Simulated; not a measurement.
AlP:

```
Al P
1.0
     0.00000    2.82125    2.82125
     2.82125    0.00000    2.82125
     2.82125    2.82125    0.00000
Al P
1 1
Cartesian
  2.8213 2.8213 2.8213
  0.0000 0.0000 0.0000
```

The cell was built by a generator and needn't be a form met in nature.

| Quantity | Value |
| --- | --- |
| Program | unnamed code |
| Task | relaxation of cell and atoms |
| Functional | HSEsol |
| Potentials or basis | built-in PAW |
| Cutoff | 420 eV (not typed: the program's choice for these potentials) |
| k mesh | 4 × 4 × 4 |
| Occupations | fermi-dirac, width 0.05 eV |
| Spin | no spin polarisation |

At the start: volume 22.46 Å³/atom.

**Question.** How do energy, volume and symmetry change on relaxing?

**Answer.** It ends after 6 steps and the volume is 15.87 Å³/atom (-29.3 %); space group Fm-3m (No. 225, to 0.05 Å).

The path:
```tsv
step	energy change (eV)	largest force (eV/Å)	volume (Å³)
1	0.0000	0.0000	44.91
2	-0.7008	0.0000	38.66
3	-1.0797	0.0000	33.01
4	-1.0950	0.0000	31.26
5	-1.0977	0.0000	31.74
6	-1.0967	0.0000	31.74
```

Final structure:
```cif
data_structure
_symmetry_space_group_name_H-M 'P 1'
_symmetry_Int_Tables_number 1
_cell_length_a 3.5538
_cell_length_b 3.5538
_cell_length_c 3.5538
_cell_angle_alpha 60.000
_cell_angle_beta 60.000
_cell_angle_gamma 60.000
_cell_volume 31.74
loop_
_atom_site_label
_atom_site_type_symbol
_atom_site_fract_x
_atom_site_fract_y
_atom_site_fract_z
_atom_site_occupancy
Al1 Al 0.50000 0.50000 0.50000 1
P1 P 0.00000 0.00000 0.00000 1
```

Caveat: the k mesh is coarse (spacing up to 0.48 Å⁻¹), so the values aren't converged, least of all with exact exchange; the volume moved by over 15 %; the plane-wave basis is chosen anew once the cell has moved, so the energies of steps on either side of that aren't comparable; the PAW data sets come from PBE, with cores solved anew for the run's functional, which leaves a small shift of forces and pressure.

Cost: a run of the HSEsol cell relaxation behind this (2 atoms in its input) needed 23 s on 2 threads of AMD EPYC 7R32 (Zen 2), with a peak memory of 0.57 GiB. Launch command: `dft run input.yaml --threads 2 --pin off --max-ram 5632MiB --backend cpu --events-out ev --progress --plain --runs-dir out`. The host was shared with other jobs. The program was a development build.
